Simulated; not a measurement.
This log comes from an electronic-structure code, run on an ordered 8-atom cell of In4P3N on the zincblende lattice (P-4m2). The geometry is the r2SCAN minimum.

The cell:
```cif
data_structure
_symmetry_space_group_name_H-M 'P 1'
_symmetry_Int_Tables_number 1
_cell_length_a 4.0343
_cell_length_b 4.0343
_cell_length_c 11.2186
_cell_angle_alpha 90.000
_cell_angle_beta 90.000
_cell_angle_gamma 90.000
_cell_volume 182.59
loop_
_atom_site_label
_atom_site_type_symbol
_atom_site_fract_x
_atom_site_fract_y
_atom_site_fract_z
_atom_site_occupancy
N1 N 0.00000 0.00000 0.00000 1
In1 In 0.00000 0.50000 0.90712 1
P1 P 0.50000 0.50000 0.77172 1
In2 In 0.50000 0.00000 0.63642 1
P2 P 0.00000 0.00000 0.50000 1
In3 In 0.00000 0.50000 0.36358 1
P3 P 0.50000 0.50000 0.22828 1
In4 In 0.50000 0.00000 0.09288 1
```

Main lines of the log:
```
scf.n_extra_bands = 6 over 36 filled bands (N_el = 72.0): the run solves 42 bands
Pseudopotential: N, paw, valence charge 5, recommended cutoff 420 eV
Pseudopotential: In, paw, valence charge 13, recommended cutoff 420 eV
Pseudopotential: P, paw, valence charge 5, recommended cutoff 420 eV
Crystal: 8 atoms, lattice volume = 182.591 Å³
Basis set: ecut = 420 eV, 3581 PW (Γ)
Bands: 42, of which v1, the nominal top of the filled ones, is band 36 counted from 1 (35 counted from 0)
Symmetry: 8 space group operations
Space group: P-4m2 (ITA 115)
k-points: 20 of 72
preconditioner: auto → LDOS  [σ=0.020 eV  ℏωp=23.3 eV  β→1.0]
SCF 1 converged in 7 iterations: F = -25042.835212 eV  dr2 = 1.10e-8
NSCF: frozen V_eff on 93 k-points
Free energy (F): -25042.835212 eV
Internal energy: -25042.834212 eV  (E = F + TS)
E sigma→0 (E₀):  -25042.834712 eV
Entropy (-TS):   -0.001000 eV (-0.125 meV/atom)
Fermi energy:    7.451472 eV
--- Per-component energies (eV) ---
  E_band       = -179.018696
  E_kinetic    = 1310.898329
  E_local      = -5764.043546
  E_nonlocal   = 1619.379167
  E_hartree    = 2285.260750
  E_xc         = -1103.514784
  E_vxc        = -653.239612
  E_paw        = -18459.749254
  E_vpaw       = -1262.530356
  E_ewald      = -4931.065075
  E_smearing   = -0.001000
--- Forces (eV/Å), atoms counted from 1 ---
  atom   1  N       0.00000      0.00000      0.00000
  atom   2  In      0.00000      0.00000    -0.01154
  atom   3  P       0.00000      0.00000    -0.03717
  atom   4  In      0.00000      0.00000      0.00305
  atom   5  P       0.00000      0.00000      0.00000
  atom   6  In      0.00000      0.00000    -0.00305
  atom   7  P       0.00000      0.00000      0.03717
  atom   8  In      0.00000      0.00000      0.01154
--- Stress (GPa, compression-positive) ---
        2.065427       0.000000       0.000000
        0.000000       2.065427       0.000000
        0.000000       0.000000       2.198831
  P = ⅓ Tr σ = 2.1099 GPa (21.099 kbar)
--- Band table (eV; the first three rows and the last of 20) ---
  k-point 0: bands = […, 5.8915, 6.3620, 6.3620, 7.3285, 7.3467, 7.4482, 7.4482, 9.6397, 10.0408, 10.2290, …]
  k-point 1: bands = […, 5.6569, 6.2279, 6.7852, 6.7852, 7.2031, 7.2031, 8.6860, 9.4687, 9.8426, 10.0390, …]
  k-point 2: bands = […, 5.6788, 6.0069, 6.2589, 6.4587, 6.9383, 7.3723, 8.4863, 10.0091, 10.2011, 10.5128, …]
  k-point 19: bands = […, 4.7305, 4.7623, 4.9149, 4.9235, 4.9235, 5.1296, 9.9923, 10.1801, 10.2779, 10.3315, …]
```

Problem. What input produced it? Give the YAML, leaving the band path aside.

Solution.
```yaml
crystal:
  # lattice and atoms as above
kpoints:
  mp_grid: { grid: [6, 6, 2] }
hamiltonian:
  xc: pbe
scf:
  occupations: { method: fermi_dirac, width: 0.02 }
  n_extra_bands: 6
output:
  forces: true
  stress: true
  eigenvalues: true
```
The compression on the r2SCAN cell fits PBE, which tends to larger cells. A single point prints forces and stress when the output block asks for them. The lines shown narrow the functional down without fixing it; this is the one that was run. This is the file that was run, less any keys that only write grids; thresholds and some counts can't be read off the log exactly.

PBE gives a gap of zero: filled and empty bands touch at Γ.

Command: `dft run input.yaml --threads 4 --pin off --max-ram 6451MiB --backend cpu --events-out ev --progress --plain --runs-dir out`. It took 15 s on 4 threads of Arm Neoverse V1, with other jobs on the host, load about 0.5 per core; peak host memory 0.71 GiB.

No spin polarisation and no zero-point or thermal motion; the cell was built from a prototype and may be hypothetical.

The runs are scalar-relativistic, without spin-orbit coupling.
